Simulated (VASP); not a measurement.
# Co: phonons at the zone centre

Co, Fd-3m (no. 227), 6 atoms in the cell. PBEsol, zone-centre phonons; PAW potentials Co (PBE set).

Geometry: relaxed with this functional.

## Input

INCAR:
```
PREC     = Accurate       # precision mode
ENCUT    = 490            # plane-wave cutoff, eV
EDIFF    = 1E-7           # SCF threshold, eV
ISMEAR   = 1              # smearing method
SIGMA    = 0.2            # smearing width, eV
LREAL    = F              # projectors in reciprocal space
LASPH    = T              # aspherical terms in the spheres
ALGO     = Normal         # electronic algorithm
NELM     = 120            # most SCF steps
LWAVE    = F              # write WAVECAR
LCHARG   = F              # write CHGCAR
GGA      = PS             # functional
ISPIN    = 2              # spin polarisation
MAGMOM   = 2 2 2 2 2 2    # initial moments
LORBIT   = 11             # projections on sites
LMAXMIX  = 4              # l up to which the mixer works
IBRION   = 6              # ionic algorithm
NFREE    = 2            
POTIM    = 0.015          # step
NSW      = 1              # ionic steps
ISIF     = 2              # what is computed and relaxed
KPAR     = 4             
```

KPOINTS:
```
Automatic mesh
0
Gamma
  14 14 14
  0 0 0
```

POSCAR:
```
Co
1.0
    0.0000000000      3.2005907042      3.2005907042
    3.2005907042      0.0000000000      3.2005907042
    3.2005907042      3.2005907042      0.0000000000
Co
6
Direct
    0.1250000000      0.1250000000      0.1250000000
    0.6250000000      0.1250000000      0.1250000000
    0.1250000000      0.6250000000      0.1250000000
    0.1250000000      0.1250000000      0.6250000000
    0.5000000000      0.5000000000      0.5000000000
    0.7500000000      0.7500000000      0.7500000000
```

Commands:
```
cat potpaw_PBE.64/Co/POTCAR > POTCAR
mpirun -np 4 vasp_std > vasp.out
```

## Result

- Highest optical mode (cm⁻¹): 468
- Lowest optical mode (cm⁻¹, negative if imaginary): 38

Optical modes at the zone centre:

| cm⁻¹ |
|---|
| 38.2 |
| 38.2 |
| 38.2 |
| 129.1 |
| 129.1 |
| 129.1 |
| 142.8 |
| 142.8 |
| 142.8 |
| 214.8 |
| 214.8 |
| 305.0 |
| 305.0 |
| 305.0 |
| 468.1 |

Limits: the cell was relaxed beforehand at a higher cutoff and on a dense mesh; whether these settings would do for relaxing it wasn't tried.

VASP 6.6.1 took 2578 s on 4 cores (Intel Xeon Platinum 8259CL @ 2.50GHz (Skylake/Cascade Lake)), a shared host.
